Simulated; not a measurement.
# 5 guesses for La3O2 and where they end

Computed with an electronic-structure code, DFT PBE, scalar-relativistic, plane waves, PAW. All cells share a 420 eV cutoff and Γ-centred k meshes spaced at most about 0.3 Å⁻¹ (about 0.25 or finer for metals, 2π included). No spin polarisation in the final relaxations.

Each guess was relaxed in cell and atoms at zero pressure, within the symmetry of its start. All energies are static (0 K, no zero-point motion). Coordination counts O atoms around La (those within 1.25 times the shortest such distance or 1.15 times the sum of covalent radii, 1.27 where that leaves under three; a plus sign parts nearer from farther groups; the shortest distance is added where it exceeds 1.18 times the sum of covalent radii; a slash parts the counts of unlike sites).

| guess | made from | start group | V start (Å³/atom) | end group | V end (Å³/atom) | coordination at the end | gap on mesh (eV) | E over the lowest end (meV/atom) |
| --- | --- | --- | --- | --- | --- | --- | --- | --- |
| 1 | random cell | Pm-3m | 23.2 | Pm-3m | 23.0 | La 2+4 | 0 | 1024 |
| 2 | random cell | I4/mmm | 21.4 | I4/mmm | 42.4 | La 2/8 from 4.1 Å | 0 | 1025 |
| 3 | Ni3S2 type | R32 | 19.5 | ? | ? | ? | ? | ? |
| 4 | Pm2O3 type | P-3m1 | 29.6 | P-3m1 | 22.3 | La 3/6 | 0 | 0 |
| 5 | Br2Cl3 type | R-3m | 29.6 | R-3m | 37.0 | La 2 | 0 | 372 |

Guess 3 as it starts:

```yaml
crystal:
  lattice:
    - [3.24133, 1.87139, 2.68300]
    - [-3.24133, 1.87139, 2.68300]
    - [0.00000, -3.74277, 2.68300]
  atoms:
    - { symbol: La, position: [0.50000, 0.24700, 0.75300] }
    - { symbol: La, position: [0.75300, 0.50000, 0.24700] }
    - { symbol: La, position: [0.24700, 0.75300, 0.50000] }
    - { symbol: O, position: [0.25500, 0.25500, 0.25500] }
    - { symbol: O, position: [0.74500, 0.74500, 0.74500] }
```

Question: Fill in the missing row: what does this guess relax into, and where does it rank?

Answer: It ends in space group R32 (No. 155), with a = 6.196 Å, c = 9.653 Å, 21.4 Å³/atom and no gap. It lies 258 meV/atom over the lowest end, above guess 4 and below guess 5. Counting O atoms around La, this end has La 4 and the lowest (guess 4) has La 3/6.

```
CELL_PARAMETERS angstrom
3.09780 1.78852 3.21762
-3.09780 1.78852 3.21762
0.00000 -3.57703 3.21762
ATOMIC_POSITIONS crystal
La 0.50000 0.17271 0.82729
La 0.82729 0.50000 0.17271
La 0.17271 0.82729 0.50000
O 0.32727 0.32727 0.32727
O 0.67273 0.67273 0.67273
```

Formation energies are uncorrected and refer to the elements' standard structures at the same level (O₂ as a molecule).

Question: Is the lowest end bound against the elements?

Answer: Yes: its formation energy is −2.14 eV/atom. A negative formation energy is needed for stability but isn't enough: competing phases decide.

The k mesh leaves some 4 meV/atom of noise in the energy of each metallic cell. In P-3m1, R32, R-3m, Pm-3m, I4/mmm an odd number of electrons in the primitive cell allows no gap without spin; a larger cell or a magnetic state could open one. A magnetic state wasn't ruled out in cells without spin, among them P-3m1, R32, R-3m, Pm-3m, I4/mmm. Cells relaxed within their symmetry can be saddle points. A lower structure may well exist outside this small set. Some structure types and database cells were kept out of the candidates from the start, so a known form may be missing.

Timing: 5 of the runs behind this (PBE cell relaxation; inputs of 5 atoms) needed 78 s to 16 min of wall time each (median 4 min), on one thread of Intel Xeon at 2.5 GHz (Skylake/Cascade Lake). Launch command: `dft run input.yaml --threads 1 --pin off --max-ram 2560MiB --backend cpu --events-out ev --progress --plain --runs-dir out`. The hosts were shared with other jobs. The program was a development build.
